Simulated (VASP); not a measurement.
# BaO in VASP: relaxation of the atoms with PBE+D3(BJ)

Aim: the relaxation of the atoms of BaO with PBE+D3(BJ).

Everything below comes from runs of VASP 6.6.1. Logs are shortened: lines on timing, memory, paths and dates and some standing lists are left out, and cuts for length are marked.

### 1 The slab as given

The cell holds a slab with vacuum, 16 atoms: a = 3.938 Å, b = 5.569 Å, c = 27.783 Å, α = 90.00°, β = 90.00°, γ = 90.00°.

The cell was built by a generator and needn't be a form met in nature.

### 2 Relaxation of the atoms, PBE+D3(BJ)

File INCAR:

```
SYSTEM = BaO
ALGO     = Fast           ! electronic algorithm
DIPOL    = 0.5 0.5 0.500
EDIFF    = 1E-7           ! SCF threshold, eV
EDIFFG   = -0.01          ! ionic threshold
ENCUT    = 520            ! plane-wave cutoff, eV
GGA      = PE             ! functional
IBRION   = 2              ! ionic algorithm
IDIPOL   = 3            
ISIF     = 2              ! what is computed and relaxed
ISMEAR   = 0              ! smearing method
IVDW     = 12             ! dispersion correction
KPAR     = 4            
LASPH    = .True.         ! aspherical terms in the spheres
LCHARG   = .False.        ! write CHGCAR
LDIPOL   = .True.       
LREAL    = .False.        ! projectors in reciprocal space
LWAVE    = .False.        ! write WAVECAR
NELM     = 120            ! most SCF steps
NSW      = 90             ! ionic steps
PREC     = Accurate       ! precision mode
SIGMA    = 0.03           ! smearing width, eV
```

File KPOINTS:

```
k-points
0
Gamma
  7 5 1
  0 0 0
```

File POSCAR:

```
BaO
1.0
    3.9379907700      0.0000000000      0.0000000000
    0.0000000000      5.5691600000      0.0000000000
    0.0000000000      0.0000000000     27.7829647700
Ba O
8 8
Direct
    0.0000000000      0.0000000000      0.2519529500
    0.5000000000      0.5000000000      0.3228230200
    1.0000000000      1.0000000000      0.3936930800
    0.5000000000      0.5000000000      0.4645631500
    1.0000000000      1.0000000000      0.5354368500
    0.5000000000      0.5000000000      0.6063069200
    1.0000000000      0.0000000000      0.6771769800
    0.5000000000      0.5000000000      0.7480470500
    0.0000000000      0.5000000000      0.2519529500
    0.5000000000      0.0000000000      0.3228230200
    0.0000000000      0.5000000000      0.3936930800
    0.5000000000      0.0000000000      0.4645631500
    0.0000000000      0.5000000000      0.5354368500
    0.5000000000      0.0000000000      0.6063069200
    0.0000000000      0.5000000000      0.6771769800
    0.5000000000      0.0000000000      0.7480470500
```

Potentials or basis: VASP PAW PBE potentials, release 64 (Ba_sv, O).

Command:

```bash
cat potpaw_PBE.64/Ba_sv/POTCAR potpaw_PBE.64/O/POTCAR > POTCAR
mpirun -np 4 vasp_std > vasp.out
```

OUTCAR:

```text
SYSTEM = BaO
   EDIFF = 1E-7
   EDIFFG = -0.01
   ENCUT = 520
   GGA = PE
   IBRION = 2
   ISIF = 2
   ISMEAR = 0
   IVDW = 12
   LASPH = .True.
   LREAL = .False.
   NELM = 120
   NSW = 90
   PREC = Accurate
 IVDW          = 12

 ion  position               nearest neighbor table
   1  0.000  0.000  0.252-  10 2.78  10 2.78   9 2.78   9 2.78   3 3.94   2 3.94   2 3.94   2 3.94
                             2 3.94
   2  0.500  0.500  0.323-  11 2.78  11 2.78   9 2.78   9 2.78  10 2.78  10 2.78   4 3.94   3 3.94
                             3 3.94   3 3.94   3 3.94   1 3.94   1 3.94   1 3.94   1 3.94
   3  0.000  0.000  0.394-  10 2.78  10 2.78  12 2.78  12 2.78  11 2.78  11 2.78   1 3.94   2 3.94
                             2 3.94   2 3.94   2 3.94   4 3.94   4 3.94   4 3.94   4 3.94   5 3.94
   4  0.500  0.500  0.465-  11 2.78  11 2.78  12 2.78  12 2.78  13 2.78  13 2.78   2 3.94   3 3.94
                             3 3.94   3 3.94   3 3.94   5 3.94   5 3.94   5 3.94   5 3.94   6 3.94
   5  0.000  0.000  0.535-  14 2.78  14 2.78  13 2.78  13 2.78  12 2.78  12 2.78   7 3.94   6 3.94
                             6 3.94   6 3.94   6 3.94   4 3.94   4 3.94   4 3.94   4 3.94   3 3.94
   6  0.500  0.500  0.606-  15 2.78  15 2.78  13 2.78  13 2.78  14 2.78  14 2.78   8 3.94   7 3.94
                             7 3.94   7 3.94   7 3.94   5 3.94   5 3.94   5 3.94   5 3.94   4 3.94
   7  0.000  0.000  0.677-  14 2.78  14 2.78  16 2.78  16 2.78  15 2.78  15 2.78   5 3.94   6 3.94
                             6 3.94   6 3.94   6 3.94   8 3.94   8 3.94   8 3.94   8 3.94
   8  0.500  0.500  0.748-  15 2.78  15 2.78  16 2.78  16 2.78   6 3.94   7 3.94   7 3.94   7 3.94
                             7 3.94
   9  0.000  0.500  0.252-   2 2.78   2 2.78   1 2.78   1 2.78
  10  0.500  0.000  0.323-   3 2.78   3 2.78   1 2.78   1 2.78   2 2.78   2 2.78
  11  0.000  0.500  0.394-   2 2.78   2 2.78   4 2.78   4 2.78   3 2.78   3 2.78
  12  0.500  0.000  0.465-   3 2.78   3 2.78   4 2.78   4 2.78   5 2.78   5 2.78
  13  0.000  0.500  0.535-   6 2.78   6 2.78   5 2.78   5 2.78   4 2.78   4 2.78
  14  0.500  0.000  0.606-   7 2.78   7 2.78   5 2.78   5 2.78   6 2.78   6 2.78
  15  0.000  0.500  0.677-   6 2.78   6 2.78   8 2.78   8 2.78   7 2.78   7 2.78
  16  0.500  0.000  0.748-   7 2.78   7 2.78   8 2.78   8 2.78

  LATTYP: Found a simple orthorhombic cell.
 ALAT       =     3.9379907700
 B/A-ratio  =     1.4142135737
 C/A-ratio  =     7.0551117036

  Lattice vectors:

 A1 = (   3.9379907700,   0.0000000000,   0.0000000000)
 A2 = (   0.0000000000,   5.5691600000,   0.0000000000)
 A3 = (   0.0000000000,   0.0000000000,  27.7829647700)

Analysis of symmetry for initial positions (statically):
=====================================================================
 Subroutine PRICEL returns:
 Original cell was already a primitive cell.

 Routine SETGRP: Setting up the symmetry group for a
 simple orthorhombic supercell.

 Subroutine GETGRP returns: Found  8 space group operations
 (whereof  4 operations were pure point group operations)
 out of a pool of  8 trial point group operations.

The static configuration has the point symmetry C_2v.
 The point group associated with its full space group is D_2h.

Analysis of symmetry for dynamics (positions and initial velocities):
=====================================================================
 Subroutine PRICEL returns:
 Original cell was already a primitive cell.

 Routine SETGRP: Setting up the symmetry group for a
 simple orthorhombic supercell.

 Subroutine GETGRP returns: Found  8 space group operations
 (whereof  4 operations were pure point group operations)
 out of a pool of  8 trial point group operations.

The dynamic configuration has the point symmetry C_2v.
 The point group associated with its full space group is D_2h.

 Subroutine INISYM returns: Found  8 space group operations
 (whereof  4 operations are pure point group operations),
 and found     1 'primitive' translations

----------------------------------------------------------------------------------------

                                     Primitive cell

  volume of cell :     609.3166

  direct lattice vectors                    reciprocal lattice vectors
     3.937990770  0.000000000  0.000000000     0.253936603  0.000000000  0.000000000
     0.000000000  5.569160000  0.000000000     0.000000000  0.179560293  0.000000000
     0.000000000  0.000000000 27.782964770     0.000000000  0.000000000  0.035993279

  length of vectors
     3.937990770  5.569160000 27.782964770     0.253936603  0.179560293  0.035993279

  position of ions in fractional coordinates (direct lattice)
     0.000000000  0.000000000  0.251952950
     0.500000000  0.500000000  0.322823020
     0.000000000  0.000000000  0.393693080
     0.500000000  0.500000000  0.464563150
     0.000000000  0.000000000  0.535436850
     0.500000000  0.500000000  0.606306920
[... 8 lines left out ...]
     0.000000000  0.500000000  0.677176980
     0.500000000  0.000000000  0.748047050

  ion indices of the primitive-cell ions
   primitive index   ion index
                 1           1
                 2           2
                 3           3
                 4           4
                 5           5
                 6           6
[... 8 lines left out ...]
                15          15
                16          16

----------------------------------------------------------------------------------------

 KPOINTS: k-points

Automatic generation of k-mesh.
 Grid dimensions read from file:
 generate k-points for:    7    5    1

 Generating k-lattice:

  Cartesian coordinates                     Fractional coordinates (reciprocal lattice)
     0.036276658  0.000000000  0.000000000     0.142857143  0.000000000  0.000000000
     0.000000000  0.035912059  0.000000000     0.000000000  0.200000000  0.000000000
     0.000000000  0.000000000  0.035993279     0.000000000  0.000000000  1.000000000

  Length of vectors
     0.036276658  0.035912059  0.035993279

  Shift w.r.t. Gamma in fractional coordinates (k-lattice)
     0.000000000  0.000000000  0.000000000

 Subroutine IBZKPT returns following result:
 ===========================================

 Found     12 irreducible k-points:

 Following reciprocal coordinates:
            Coordinates               Weight
  0.000000  0.000000  0.000000      1.000000
  0.142857  0.000000  0.000000      2.000000
  0.285714  0.000000  0.000000      2.000000
  0.428571  0.000000  0.000000      2.000000
  0.000000  0.200000  0.000000      2.000000
  0.142857  0.200000  0.000000      4.000000
  0.285714  0.200000  0.000000      4.000000
  0.428571  0.200000  0.000000      4.000000
  0.000000  0.400000  0.000000      2.000000
  0.142857  0.400000  0.000000      4.000000
  0.285714  0.400000  0.000000      4.000000
  0.428571  0.400000  0.000000      4.000000
   k-points           NKPTS =     12   k-points in BZ     NKDIM =     12   number of bands    NBANDS=     76
   number of dos      NEDOS =    301   number of ions     NIONS =     16
   total plane-waves  NPLWV = 264600
   dimension x,y,z NGX =    30 NGY =   42 NGZ =  210
   dimension x,y,z NGXF=    60 NGYF=   84 NGZF=  420
   ions per type =               8   8
   NGX,Y,Z   is equivalent  to a cutoff of  12.66, 12.54, 12.57 a.u.
   NGXF,Y,Z  is equivalent  to a cutoff of  25.33, 25.07, 25.13 a.u.
 SYSTEM =  BaO
   PREC   = accura    normal or accurate (medium, high low for compatibility)
   ISTART =      0    job   : 0-new  1-cont  2-samecut
   ICHARG =      2    charge: 1-file 2-atom 10-const
   ISPIN  =      1    spin polarized calculation?
   LNONCOLLINEAR =      F non collinear calculations
   LSORBIT =      F    spin-orbit coupling
   LASPH  =      T    aspherical Exc in radial PAW
   ENCUT  =  520.0 eV  38.22 Ry    6.18 a.u.   7.32 10.35 51.66*2*pi/ulx,y,z
   NELM   =    120;   NELMIN=  2; NELMDL= -5     # of ELM steps
   EDIFF  = 0.1E-06   stopping-criterion for ELM
   LREAL  =      F    real-space projection
   EDIFFG = -.1E-01   stopping-criterion for IOM
   NSW    =     90    number of steps for IOM
   IBRION =      2    ionic relax: 0-MD 1-quasi-New 2-CG
   NFREE  =      1    steps in history (QN), initial steepest desc. (CG)
   ISIF   =      2    stress and relaxation
   ISYM   =      2    0-nonsym 1-usesym 2-fastsym
   POTIM  = 0.5000    time-step for ionic-motion
   TEBEG  =    0.0;   TEEND  =   0.0 temperature during run
   PSTRESS=    0.0 pullay stress
   NELECT =     128.0000    total number of electrons
   NUPDOWN=      -1.0000    fix difference up-down
   EMIN   =  10.00;   EMAX   =-10.00  energy-range for DOS
   EFERMI =   0.00;   METHOD = LEGACY
   ISMEAR =     0;   SIGMA  =   0.03  broadening in eV -4-tet -1-fermi 0-gaus
   EFERMI_NEDOS =   21; number of points for ismear=-14 and -15
   IALGO  =     68    algorithm
   IMIX   =      4    mixing-type and parameters
     AMIX     =   0.40;   BMIX     =  1.00
     AMIX_MAG =   1.60;   BMIX_MAG =  1.00
  volume/ion in A,a.u.               =      38.08       256.99
  Fermi-wavevector in a.u.,A,eV,Ry     =   0.973189  1.839060 12.886033  0.947097
  Thomas-Fermi vector in A             =   2.103548
   LORBIT       =      0    0 simple, 1 ext, 2 COOP (PROOUT), +10 PAW based schemes
   GGA     = PE    functional components
   LHFCALC =     F    Hartree Fock is set to
   AEXX    =    0.0000 exact exchange contribution
   IVDW    =    12    specifies the selected vdW correction
   LEPSILON=     F    determine dielectric tensor
   LRPA    =     F    only Hartree local field effects (RPA)
 conjugate gradient relaxation of ions
 non-spin polarized calculation
 RMM-DIIS sequential band-by-band and
 Gauss-broadening in eV      SIGMA  =   0.03
  energy-cutoff  :      520.00
  volume of cell :      609.32
 maximum number of plane-waves:     16463
 NGX is ok and might be reduce to    30
   NGX = 15   NGY = 21   NGZ =103

 dipolmoment           0.000000      0.000000     -0.000000 electrons x Angstroem

--------------------------------------- Ionic step        1  -------------------------------------------

 number of electron     127.9999981 magnetization

 Free energy of the ion-electron system (eV)
  ---------------------------------------------------
  ext. energy  EPLUGINS =         0.00000000
  ---------------------------------------------------
  free energy    TOTEN  =       -91.80015506 eV

  energy without entropy =      -91.80015506  energy(sigma->0) =      -91.80015506

------------------------ aborting loop because EDIFF is reached ----------------------------------------

 Edisp (eV)   -2.92690

 E8    (eV) :    -1.5334
[... 147 lines left out ...]
  FREE ENERGIE OF THE ION-ELECTRON SYSTEM (eV)
  ---------------------------------------------------
  free  energy   TOTEN  =       -95.2454950777 eV

  energy  without entropy=      -95.2454950777  energy(sigma->0) =      -95.24549508

[... ionic steps 4 to 11 ...]

--------------------------------------- Ionic step       12  -------------------------------------------

 number of electron     127.9999980 magnetization

------------------------ aborting loop because EDIFF is reached ----------------------------------------
[... 103 lines left out ...]
--------------------------------------- Ionic step       14  -------------------------------------------

 number of electron     127.9999981 magnetization

 dipolmoment           0.000000      0.000000      0.000000 electrons x Angstroem

 Free energy of the ion-electron system (eV)
  ---------------------------------------------------
  ext. energy  EPLUGINS =         0.00000000
  ---------------------------------------------------
  free energy    TOTEN  =       -92.54641551 eV

  energy without entropy =      -92.54641551  energy(sigma->0) =      -92.54641551

 E-fermi :   0.0791     XC(G=0):  -5.9308

 val. band max:       -0.0588817006   @ k =   0.4286   0.0000   0.0000
 cond. band min:       1.5134693486   @ k =   0.0000   0.0000   0.0000
 fundamental gap:      1.5723510492
 Fermi energy:         0.0790869573

 k-point     1 :       0.0000    0.0000    0.0000
  band No.  band energies     occupation
      1     -26.8046      2.00000
      2     -26.8045      2.00000
      3     -26.3002      2.00000
      4     -26.2718      2.00000
      5     -26.0050      2.00000
      6     -25.8887      2.00000
[... 937 lines left out ...]
     75       4.5232      0.00000
     76       4.5802      0.00000

------------------------ aborting loop because EDIFF is reached ----------------------------------------

 vacuum level on the upper side and lower side of the slab       (xc-potential included)        -0.151        -0.151

 Edisp (eV)   -2.92223

 E8    (eV) :    -1.5298

  FORCE on cell =-STRESS in cart. coord.  units (eV):
  Direction    XX          YY          ZZ          XY          YZ          ZX
  --------------------------------------------------------------------------------------
  -------------------------------------------------------------------------------------
  Total       3.70045    -7.21201     0.03118     0.00000     0.00000     0.00000
  in kB       9.73020   -18.96373     0.08199     0.00000     0.00000     0.00000
  external pressure =       -3.05 kB  Pullay stress =        0.00 kB
[... 31 lines left out ...]
  FREE ENERGIE OF THE ION-ELECTRON SYSTEM (eV)
  ---------------------------------------------------
  free  energy   TOTEN  =       -95.4686476451 eV

  energy  without entropy=      -95.4686476451  energy(sigma->0) =      -95.46864765

 reached required accuracy - stopping structural energy minimisation

 vacuum level on the upper side and lower side of the slab         2.494         2.494
```

Wall time 37 min (4 MPI ranks of AMD EPYC 9R45 (Zen 5), shared host); peak memory 0.9 GiB.

Results:

| Quantity | Value |
| --- | --- |
| Free energy | -95.4686 eV |
| Energy gained by relaxing | 46.3 meV/atom |
| Ionic steps | 14 |
| Largest force after relaxing | 0.009 eV/Å |
| Band gap on the k mesh | 1.57 eV, indirect (least direct gap 1.71 eV) |
| Dispersion energy per atom | -0.183 eV |

Forces on the atoms (eV/Å):
```
Ba   0.000  0.000 -0.005
Ba   0.000  0.000 -0.004
Ba   0.000  0.000  0.003
Ba   0.000  0.000  0.002
Ba   0.000  0.000 -0.002
Ba   0.000  0.000 -0.003
Ba   0.000  0.000  0.004
Ba   0.000  0.000  0.005
O    0.000  0.000 -0.004
O    0.000  0.000 -0.009
O    0.000  0.000 -0.002
O    0.000  0.000 -0.004
O    0.000  0.000  0.004
O    0.000  0.000  0.002
O    0.000  0.000  0.009
O    0.000  0.000  0.004
```

The path:
```csv
step,energy change (eV),largest force (eV/Å),pressure (GPa)
1,0.0000,1.0206,-1.13
2,-0.2162,0.8083,-1.03
3,-0.5184,0.6655,-0.41
4,-0.6218,0.3405,-0.17
5,-0.6313,0.3847,-0.06
6,-0.6783,0.2342,-0.16
7,-0.7088,0.2912,-0.32
8,-0.7315,0.1360,-0.33
9,-0.7338,0.1786,-0.34
10,-0.7408,0.0697,-0.29
11,-0.7414,0.0241,-0.30
12,-0.7415,0.0166,-0.30
13,-0.7415,0.0102,-0.30
14,-0.7416,0.0091,-0.31
```

Final structure:
```
Ba O
1.0
     3.93799    0.00000    0.00000
     0.00000    5.56916    0.00000
     0.00000    0.00000   27.78296
Ba O
8 8
Cartesian
  0.0000 0.0000 7.0034
  1.9690 2.7846 8.8903
  0.0000 0.0000 10.9338
  1.9690 2.7846 12.9038
  0.0000 0.0000 14.8792
  1.9690 2.7846 16.8491
  0.0000 0.0000 18.8927
  1.9690 2.7846 20.7795
  0.0000 2.7846 7.2861
  1.9690 0.0000 8.6460
  0.0000 2.7846 11.1319
  1.9690 0.0000 12.7192
  0.0000 2.7846 15.0637
  1.9690 0.0000 16.6511
  0.0000 2.7846 19.1370
  1.9690 0.0000 20.4969
```

Levels at points of the mesh, in eV from the valence-band top:
| k point | band 61 | band 62 | band 63 | band 64 | band 65 | band 66 | band 67 | band 68 |
| --- | --- | --- | --- | --- | --- | --- | --- | --- |
| (0.00, 0.00, 0.00) | -0.17 | -0.16 | -0.14 | -0.14 | 1.57 | 1.61 | 2.43 | 2.83 |

Caveat: spin-orbit coupling is left out, which moves the levels of the heavy elements. PBE gaps usually lie below the measured ones, often by a third to a half.
